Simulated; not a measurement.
**SiGe: how the settings move a single-point run**

Question: which choices in the input matter for SiGe? The cell is built on a prototype (h-MgO type) and needn't be the phase found in nature.

Program: an electronic-structure code. Level of theory: reference: DFT, HSE06, plane waves, PAW. These are calculated values, not measurements.

1 further run of the same task is left out (it didn't finish).

## (1) The starting structure

The structure is hexagonal, space group P6_3/mmc (No. 194). Conventional cell: a = 4.181 Å, b = 4.181 Å, c = 5.521 Å, α = 90.00°, β = 90.00°, γ = 120.00°. Ge (site symmetry -6m2) is surrounded by 5 Si at 2.41 to 2.76 Å. Si (site symmetry -6m2) is surrounded by 5 Ge at 2.41 to 2.76 Å.

Structure file:

```cif
data_structure
_symmetry_space_group_name_H-M 'P6_3/mmc'
_symmetry_Int_Tables_number 194
_cell_length_a 4.1813
_cell_length_b 4.1813
_cell_length_c 5.5207
_cell_angle_alpha 90.000
_cell_angle_beta 90.000
_cell_angle_gamma 120.000
_cell_volume 83.59
loop_
_atom_site_label
_atom_site_type_symbol
_atom_site_symmetry_multiplicity
_atom_site_Wyckoff_symbol
_atom_site_fract_x
_atom_site_fract_y
_atom_site_fract_z
_atom_site_occupancy
Ge1 Ge 2 c 0.33333 0.66667 0.25000 1
Si1 Si 2 d 0.66667 0.33333 0.25000 1
```

## (2) Baseline

Contents of input.yaml:

```yaml
crystal:
  lattice:
    - [4.1812584869, 0.0, 0.0]
    - [-2.0906292435, 3.6210760695, 0.0]
    - [0.0, 0.0, 5.5207042643]
  atoms:
    - { symbol: Ge, position: [0.3333333333, 0.6666666667, 0.25] }
    - { symbol: Ge, position: [0.6666666667, 0.3333333333, 0.75] }
    - { symbol: Si, position: [0.6666666667, 0.3333333333, 0.25] }
    - { symbol: Si, position: [0.3333333333, 0.6666666667, 0.75] }
kpoints:
  mp_grid: { grid: [6, 6, 2] }
hamiltonian:
  xc: hse06
scf:
  occupations: { method: fermi_dirac, width: 0.02 }
  n_extra_bands: 5
output:
  forces: true
  stress: true
  eigenvalues: true
```

Launch:

```sh
$ dft run input.yaml --threads 4 --pin off --max-ram 3686MiB --backend cpu --events-out ev --progress --plain --runs-dir out
```

Log (excerpt; [...] marks lines left out):

```text
Warning: output.stress: scf.convergence.dr2_threshold = 1e-7 eV (the SCF's general default) is looser than the 4e-10 eV advised for a printed stress (1e-10 eV for each atom of the cell: 4). What an SCF threshold leaves in a stress goes as its square root, and in the free energy as the [...]
Warning: output.stress: scf.exx.energy_threshold = 1e-6 eV is looser than the 4e-8 eV advised for a stress under a hybrid functional (1e-8 eV for each atom of the cell: 4). Every SCF of the exchange loop can meet its threshold on dr2 while the loop round them stops early: no threshold on [...]
Warning: RAYON_NUM_THREADS=4 ignored (pool sized by the plan → 4); use --threads N
scf.n_extra_bands = 5 over 18 filled bands (N_el = 36.0): the run solves 23 bands
[...]
Pseudopotentials: kind: paw
Pseudopotential: Ge, paw, valence charge 14, recommended cutoff 420 eV (normal), Ge.paw
Pseudopotential: Si, paw, valence charge 4, recommended cutoff 420 eV (normal), Si.paw
Functional definition: HSE06
[...]
Crystal: 4 atoms, lattice volume = 83.587 Å³
Basis set: ecut = 420 eV, 1633 PW (Γ), exchange–correlation on 60×60×80 points (8 copies of the dense FFT grid, shifted against one another)
Bands: 23, of which v1, the nominal top of the filled ones, is band 18 counted from 1 (17 counted from 0)
Symmetry: 24 space group operations
Space group: P63/mmc (ITA 194), of the structure as read, at distance tolerance 4.4e-5 Å
k-points: 14 of 72
[...]
SCF iter   1: F=—  HF=-9859.526651 eV  |F-HF|=—  |Δ(HF+E_count)|=         —  Δρ=4.10e-3  dr2=1.93e-2  ethr=1.77e-3  ⟨swp⟩=7.5  Hψ=1354  notcnv=0
[...]
Frozen-core exchange: fock
[...]
SCF 2 stopped early in 5 iterations: F = -9861.784968 eV  dr2 = 5.95e-6
hybrid outer 1: dexx = +9.636e-3 eV, tail = 5.49e-5 eV
[...]
Frozen-core exchange: fock
[...]
SCF iter   5: F=-9861.785268 eV  HF=-9861.785268 eV  |F-HF|=3.92e-9  |Δ(HF+E_count)|=   8.44e-9  Δρ=2.01e-6  dr2=3.58e-9  ethr=5.98e-11  ⟨swp⟩=2.9  Hψ=635  notcnv=0  defer=6
[...]
hybrid outer 2: dexx = +1.054e-6 eV, tail = 2.61e-8 eV, Δε = 4.16e-3 eV (about 1.23e-4 eV left of the loop's levels)
hybrid SCF converged: 2 outer / 10 inner (+8 warm-up), last move |dexx| = 1.05e-6 eV, tail = 2.61e-8 eV
Stability not checked: this state was not tested for a lower state beside it, because the functional holds exact exchange (a hybrid, or Hartree-Fock), whose exchange loop this test does not read (fock_operator; see scf.lower_state_search)
Free energy (F): -9861.785268 eV
Frozen-core exchange: fock
[...]
E sigma→0 (E₀):  -9861.782976 eV
Entropy (-TS):   -0.004585 eV (-1.146 meV/atom)
Fermi energy:    7.893259 eV
[...]
--- Forces (eV/Å), atoms counted from 1 ---
  atom   1  Ge     0.00000000    -0.00000000     0.00000000
  atom   2  Ge    -0.00000000     0.00000000     0.00000000
  atom   3  Si     0.00000000     0.00000000     0.00000000
  atom   4  Si    -0.00000000    -0.00000000     0.00000000
[...]
--- Stress (GPa, compression-positive) ---
        1.027433       0.000000       0.000000
       -0.000000       1.027433       0.000000
        0.000000       0.000000       2.185955
  P = ⅓ Tr σ = 1.4136 GPa (14.136 kbar)
--- Band table (eV; the first three rows and the last of 14) ---
  k-point 0: bands = ["-20.2257", "-20.2139", "-20.1841", "-20.1841", "-20.1714", "-20.1714", "-20.1680", "-20.1680", "-20.1678", "-20.1678", "-6.4998", "-2.7594", "1.0779", "4.1769", "4.4920", "4.4920", "7.1024", "7.1024", "9.1243", "9.5700", "9.5700", "9.5820", "12.5918"]
[...]
```

It took 26 s on 4 threads of Arm Neoverse N1, shared host; peak memory 1.2 GiB.

## (3) Changed: exchange pbe, correlation pbe, coeff 0.15, omega 0.3

input.yaml, as its differences from that of step 2:

```diff
@@ -13,3 +13,3 @@
 hamiltonian:
-  xc: hse06
+  xc: { exchange: pbe, correlation: pbe, exx: { coeff: 0.15, omega: 0.3 } }
 scf:
```

Launch:

```sh
$ dft run input.yaml --threads 4 --pin off --max-ram 3686MiB --backend cpu --events-out ev --progress --plain --runs-dir out
```

Log (excerpt; [...] marks lines left out):

```text
Warning: output.stress: scf.convergence.dr2_threshold = 1e-7 eV (the SCF's general default) is looser than the 4e-10 eV advised for a printed stress (1e-10 eV for each atom of the cell: 4). What an SCF threshold leaves in a stress goes as its square root, and in the free energy as the [...]
Warning: output.stress: scf.exx.energy_threshold = 1e-6 eV is looser than the 4e-8 eV advised for a stress under a hybrid functional (1e-8 eV for each atom of the cell: 4). Every SCF of the exchange loop can meet its threshold on dr2 while the loop round them stops early: no threshold on [...]
Warning: RAYON_NUM_THREADS=4 ignored (pool sized by the plan → 4); use --threads N
scf.n_extra_bands = 5 over 18 filled bands (N_el = 36.0): the run solves 23 bands
[...]
Pseudopotentials: kind: paw
Pseudopotential: Ge, paw, valence charge 14, recommended cutoff 420 eV (normal), Ge.paw
Pseudopotential: Si, paw, valence charge 4, recommended cutoff 420 eV (normal), Si.paw
Functional definition: unnamed
[...]
Crystal: 4 atoms, lattice volume = 83.587 Å³
Basis set: ecut = 420 eV, 1633 PW (Γ), exchange–correlation on 60×60×80 points (8 copies of the dense FFT grid, shifted against one another)
[...]
SCF iter   3: F=-9860.873024 eV  HF=-9860.873024 eV  |F-HF|=3.15e-9  |Δ(HF+E_count)|=   1.05e-7  Δρ=2.95e-6  dr2=4.77e-9  ethr=2.04e-11  ⟨swp⟩=4.8  Hψ=1010  notcnv=0  defer=4
[...]
hybrid outer 2: dexx = +1.284e-7 eV, tail = 1.32e-8 eV, Δε = 8.89e-4 eV (about 5.27e-5 eV left of the loop's levels)
hybrid SCF converged: 2 outer / 9 inner (+8 warm-up), last move |dexx| = 1.28e-7 eV, tail = 1.32e-8 eV
Stability not checked: this state was not tested for a lower state beside it, because the functional holds exact exchange (a hybrid, or Hartree-Fock), whose exchange loop this test does not read (fock_operator; see scf.lower_state_search)
Free energy (F): -9860.873024 eV
Frozen-core exchange: fock
[...]
E sigma→0 (E₀):  -9860.870700 eV
Entropy (-TS):   -0.004648 eV (-1.162 meV/atom)
Fermi energy:    7.864712 eV
[...]
--- Forces (eV/Å), atoms counted from 1 ---
  atom   1  Ge     0.00000000    -0.00000000     0.00000000
  atom   2  Ge     0.00000000     0.00000000     0.00000000
  atom   3  Si     0.00000000     0.00000000     0.00000000
  atom   4  Si    -0.00000000    -0.00000000     0.00000000
[...]
--- Stress (GPa, compression-positive) ---
        2.014941      -0.000000       0.000000
        0.000000       2.014941       0.000000
        0.000000       0.000000       2.692897
  P = ⅓ Tr σ = 2.2409 GPa (22.409 kbar)
--- Band table (eV; the first three rows and the last of 14) ---
[... band rows left out ...]
[...]
```

Run time: 24 s. Hardware: 4 threads of Arm Neoverse N1, shared host; peak memory 1.2 GiB.

After a change of functional the difference of the totals has no physical meaning; the pressure goes from 1.4 to 2.2 GPa. At this fixed cell a higher pressure means that this functional prefers a larger volume than the reference.

## (4) Changed: xc cam_b3lyp

input.yaml, as its differences from that of step 2:

```diff
@@ -13,3 +13,3 @@
 hamiltonian:
-  xc: hse06
+  xc: cam_b3lyp
 scf:
```

Launch:

```sh
$ dft run input.yaml --threads 4 --pin off --max-ram 3686MiB --backend cpu --events-out ev --progress --plain --runs-dir out
```

Log (excerpt; [...] marks lines left out):

```text
Warning: output.stress: scf.convergence.dr2_threshold = 1e-7 eV (the SCF's general default) is looser than the 4e-10 eV advised for a printed stress (1e-10 eV for each atom of the cell: 4). What an SCF threshold leaves in a stress goes as its square root, and in the free energy as the [...]
Warning: output.stress: scf.exx.energy_threshold = 1e-6 eV is looser than the 4e-8 eV advised for a stress under a hybrid functional (1e-8 eV for each atom of the cell: 4). Every SCF of the exchange loop can meet its threshold on dr2 while the loop round them stops early: no threshold on [...]
Warning: RAYON_NUM_THREADS=4 ignored (pool sized by the plan → 4); use --threads N
scf.n_extra_bands = 5 over 18 filled bands (N_el = 36.0): the run solves 23 bands
[...]
Pseudopotentials: kind: paw
Pseudopotential: Ge, paw, valence charge 14, recommended cutoff 420 eV (normal), Ge.paw
Pseudopotential: Si, paw, valence charge 4, recommended cutoff 420 eV (normal), Si.paw
Functional definition: CAM-B3LYP
[...]
Crystal: 4 atoms, lattice volume = 83.587 Å³
Basis set: ecut = 420 eV, 1633 PW (Γ), exchange–correlation on 60×60×80 points (8 copies of the dense FFT grid, shifted against one another)
[...]
hybrid outer 4: dexx = +1.833e-8 eV, tail = 6.51e-9 eV, Δε = 1.39e-4 eV (about 5.77e-5 eV left of the loop's levels), ΔF = 1.30e-16 eV/Å (tail 8.90e-4)
hybrid SCF converged: 4 outer / 26 inner (+9 warm-up), last move |dexx| = 1.83e-8 eV, tail = 6.51e-9 eV
Stability not checked: this state was not tested for a lower state beside it, because the functional holds exact exchange (a hybrid, or Hartree-Fock), whose exchange loop this test does not read (fock_operator; see scf.lower_state_search)
Free energy (F): -9888.376292 eV
Frozen-core exchange: fock
[...]
E sigma→0 (E₀):  -9888.374028 eV
Entropy (-TS):   -0.004528 eV (-1.132 meV/atom)
Fermi energy:    8.437984 eV
[...]
--- Forces (eV/Å), atoms counted from 1 ---
  atom   1  Ge    -0.00000000    -0.00000000     0.00000000
  atom   2  Ge    -0.00000000     0.00000000     0.00000000
  atom   3  Si     0.00000000     0.00000000     0.00000000
  atom   4  Si    -0.00000000    -0.00000000     0.00000000
[...]
--- Stress (GPa, compression-positive) ---
        0.922148      -0.000000       0.000000
       -0.000000       0.922148       0.000000
        0.000000       0.000000       4.092525
  P = ⅓ Tr σ = 1.9789 GPa (19.789 kbar)
--- Band table (eV; the first three rows and the last of 14) ---
[... band rows left out ...]
[...]
```

Wall time 40 s (4 threads of Arm Neoverse N1, shared host); peak memory 1.4 GiB.

A change of functional puts the total energy on another scale; the pressure goes from 1.4 to 2.0 GPa. At this fixed cell a higher pressure means that this functional prefers a larger volume than the reference. Cost: 35 SCF cycles against 18, 40 s against 26 s.

## (5) Changing settings: mp_grid.grid [2, 2, 2]

input.yaml, as its differences from that of step 2:

```diff
@@ -11,3 +11,3 @@
 kpoints:
-  mp_grid: { grid: [6, 6, 2] }
+  mp_grid: { grid: [2, 2, 2] }
 hamiltonian:
```

Launch:

```sh
$ dft run input.yaml --threads 4 --pin off --max-ram 3686MiB --backend cpu --events-out ev --progress --plain --runs-dir out
```

Log (excerpt; [...] marks lines left out):

```text
Warning: output.stress: scf.convergence.dr2_threshold = 1e-7 eV (the SCF's general default) is looser than the 4e-10 eV advised for a printed stress (1e-10 eV for each atom of the cell: 4). What an SCF threshold leaves in a stress goes as its square root, and in the free energy as the [...]
Warning: output.stress: scf.exx.energy_threshold = 1e-6 eV is looser than the 4e-8 eV advised for a stress under a hybrid functional (1e-8 eV for each atom of the cell: 4). Every SCF of the exchange loop can meet its threshold on dr2 while the loop round them stops early: no threshold on [...]
Warning: RAYON_NUM_THREADS=4 ignored (pool sized by the plan → 4); use --threads N
scf.n_extra_bands = 5 over 18 filled bands (N_el = 36.0): the run solves 23 bands
[...]
Pseudopotentials: kind: paw
Pseudopotential: Ge, paw, valence charge 14, recommended cutoff 420 eV (normal), Ge.paw
Pseudopotential: Si, paw, valence charge 4, recommended cutoff 420 eV (normal), Si.paw
Functional definition: HSE06
[...]
Crystal: 4 atoms, lattice volume = 83.587 Å³
Basis set: ecut = 420 eV, 1633 PW (Γ), exchange–correlation on 60×60×80 points (8 copies of the dense FFT grid, shifted against one another)
[...]
Frozen-core exchange: fock
[...]
SCF iter   2: F=-9861.240122 eV  HF=-9861.240122 eV  |F-HF|=2.62e-10  |Δ(HF+E_count)|=   6.45e-9  Δρ=4.29e-7  dr2=1.69e-10  ethr=4.78e-11  ⟨swp⟩=3.0  Hψ=239  notcnv=0
[...]
hybrid outer 3: dexx = +6.133e-10 eV, tail = 1.26e-9 eV, Δε = 6.18e-5 eV (about 1.53e-5 eV left of the loop's levels), ΔF = 4.63e-17 eV/Å (tail 2.22e-4)
hybrid SCF converged: 3 outer / 15 inner (+9 warm-up), last move |dexx| = 6.13e-10 eV, tail = 1.26e-9 eV
Stability not checked: this state was not tested for a lower state beside it, because the functional holds exact exchange (a hybrid, or Hartree-Fock), whose exchange loop this test does not read (fock_operator; see scf.lower_state_search)
Free energy (F): -9861.240122 eV
Frozen-core exchange: fock
[...]
E sigma→0 (E₀):  -9861.233364 eV
Entropy (-TS):   -0.013517 eV (-3.379 meV/atom)
Fermi energy:    7.515326 eV
[...]
--- Forces (eV/Å), atoms counted from 1 ---
  atom   1  Ge    -0.00000000     0.00000000     0.00000000
  atom   2  Ge     0.00000000    -0.00000000     0.00000000
  atom   3  Si    -0.00000000    -0.00000000     0.00000000
  atom   4  Si     0.00000000     0.00000000     0.00000000
[...]
--- Stress (GPa, compression-positive) ---
       11.537804      -0.000000       0.000000
       -0.000000      11.537804       0.000000
        0.000000       0.000000     -13.477365
  P = ⅓ Tr σ = 3.1994 GPa (31.994 kbar)
--- Band table (eV) ---
[... band rows left out ...]
[...]
```

Run time: 7.5 s. Hardware: 4 threads of Arm Neoverse N1, shared host; peak memory 0.51 GiB.

Changing the k-point mesh moves the energy by +136.3 meV/atom, and the pressure goes from 1.4 to 3.2 GPa. The energy is not variational in the mesh, so the sign tells nothing. Cost: 24 SCF cycles against 18, 7.5 s against 26 s.

## (6) All runs together

| run | ending | energy change | pressure (GPa) | gap (eV) | force (eV/Å) | cycles | time |
| --- | --- | --- | --- | --- | --- | --- | --- |
| reference | converged | 0 | 1.4 | 0.00 | 0.00 | 18 | 26 s |
| 1: exchange pbe, correlation pbe, coeff 0.15, omega 0.3 | converged | not comparable | 2.2 | 0.00 | 0.00 | 17 | 24 s |
| 2: xc cam_b3lyp | converged | not comparable | 2.0 | 0.00 | 0.00 | 35 | 40 s |
| 3: mp_grid.grid [2, 2, 2] | converged | +136.3 meV/atom | 3.2 | 0.00 | 0.00 | 24 | 7.5 s |

Residual by cycle in the longest SCF loop of each run; runs are numbered as in the table. The quantity is the density residual dr2, in eV.

| cycle | reference | run 1 | run 2 | run 3 |
| --- | --- | --- | --- | --- |
| 1 | 0.0193 | 0.0193 | 6.6e-5 | 0.116 |
| 2 | 0.00222 | 0.00224 | 4.8e-5 | 0.00572 |
| 3 | 4.0e-5 | 4.4e-5 | 4.7e-5 | 6.2e-4 |
| 4 | 3.8e-6 | 3.9e-6 | 4.7e-5 | 1.1e-4 |
| 5 | 3.3e-7 | 7.0e-7 | 9.3e-6 | 7.4e-6 |
| 6 | 1.3e-8 | 2.6e-8 | 5.9e-6 | 3.0e-7 |
| 8 | 1.8e-11 | 1.6e-11 | 2.3e-6 | 1.1e-9 |
| 9 | - | - | 1.6e-6 | 4.8e-11 |
| 10 | - | - | 7.6e-7 | - |
| 11 | - | - | 3.0e-7 | - |
| 12 | - | - | 4.0e-8 | - |
| 13 | - | - | 4.1e-9 | - |

«mp_grid.grid [2, 2, 2]» moves the energy by +136.3 meV/atom. Of the variants the dearest is «xc cam_b3lyp» (40 s), the cheapest «mp_grid.grid [2, 2, 2]» (7.5 s), on a shared host.
